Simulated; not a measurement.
Two states of MnAs

```yaml
crystal:
  lattice:
    - [5.24721, 2.62361, 2.62361]
    - [2.62361, 5.24721, 2.62361]
    - [2.62361, 2.62361, 5.24721]
  atoms:
    - { symbol: Mn, position: [0.00000, 0.00000, 0.00000] }
    - { symbol: Mn, position: [0.50000, 0.50000, 0.50000] }
    - { symbol: As, position: [0.25000, 0.25000, 0.25000] }
    - { symbol: As, position: [0.75000, 0.75000, 0.75000] }
```

The numbers come from plane-wave PAW DFT: PBE, with U_eff = 2.76 eV on Mn d (all-electron-ortho-atomic projectors), 420 eV, 6×6×6 Γ-centred k points, fermi-dirac occupations (width 0.1 eV). Nothing was relaxed.

State A: Mn1 up, Mn2 up (collinear spin). State B: Mn1 up, Mn2 down (collinear spin).

Question: Compare the two self-consistent states.

Answer: State A is lower by 186.6 meV an atom at zero smearing; in free energy at this smearing B lies +179.2 meV an atom from A.

```tsv
state	free energy (meV/atom)	largest moment in a small sphere (μB)	net moment (μB/cell)	gap on mesh (eV)	pressure (GPa)	largest force (eV/Å)
A	0.0	4.09	8.06	metal	4.1	0.00
B	179.2	3.99	0.00	metal	4.5	0.00
```

Origin: a known structure type with other elements, at an estimated volume, so it need not be a known compound. Caveats: the k mesh is coarse if the cell is a metal.

Timing: of two timed runs behind this (inputs of 4 atoms), the shorter took 45 s of wall time and the longer 49 s, on one thread (processor not recorded). The program was a development build.
